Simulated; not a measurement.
Method: DFT PBE, scalar-relativistic, plane waves, PAW. All cells share a 420 eV cutoff and Γ-centred k meshes spaced about 0.3 Å⁻¹ or finer (0.25 for metals, 2π included). No spin polarisation.

This relaxed Ta3Si3N cell comes from a structure search over trial cells.

```
Ta Si N
1.0
     3.89357    2.24795    1.89381
    -3.89357    2.24795    1.89381
     0.00000   -4.49591    1.89381
Ta Si N
3 3 1
Direct
  0.16781 0.55087 0.55087
  0.55087 0.55087 0.16781
  0.55087 0.16781 0.55087
  0.04815 0.70705 0.04815
  0.04815 0.04815 0.70705
  0.70705 0.04815 0.04815
  0.18081 0.18081 0.18081
```

Question: Is this structure dynamically stable?

Answer: As far as tested, yes. The phonons on a 2×2×2 q mesh of the computed 7-atom cell show no imaginary mode. (Phonon run: 6×6×6 k mesh, Gaussian smearing of 0.10 eV.) After random moves of the atoms it relaxes back. The optical modes at Γ run from 116 to 483 cm⁻¹, and the highest mode on the mesh lies at 491 cm⁻¹. Ta has 1 N at 2.21 Å, 6 Si at 2.61–2.91 Å and 6 Ta at 2.98–3.08 Å; Si has 1 N at 2.08 Å, 6 Ta at 2.61–2.91 Å and 2 Si at 2.66 Å; N is surrounded by 3 Si at 2.08 Å and 3 Ta at 2.21 Å. The phonon run warned that its eigensolver hadn't fully converged.

These runs have no spin–orbit coupling, which can matter for Ta. Phonons of metals hang on the k mesh and the smearing.

Wall times, where recorded: PBE cell relaxation (7 atoms), 50 s on one thread; PBE phonon run, 8.1 min on 3 threads. They ran on Intel Xeon Platinum 8259CL (Skylake/Cascade Lake). Launch command of the longer: `dft run input.yaml --threads 3 --pin off --max-ram 7680MiB --backend cpu --events-out ev --progress --plain --runs-dir out`. This isn't a like-for-like benchmark. The hosts were shared, and the program was a development build.
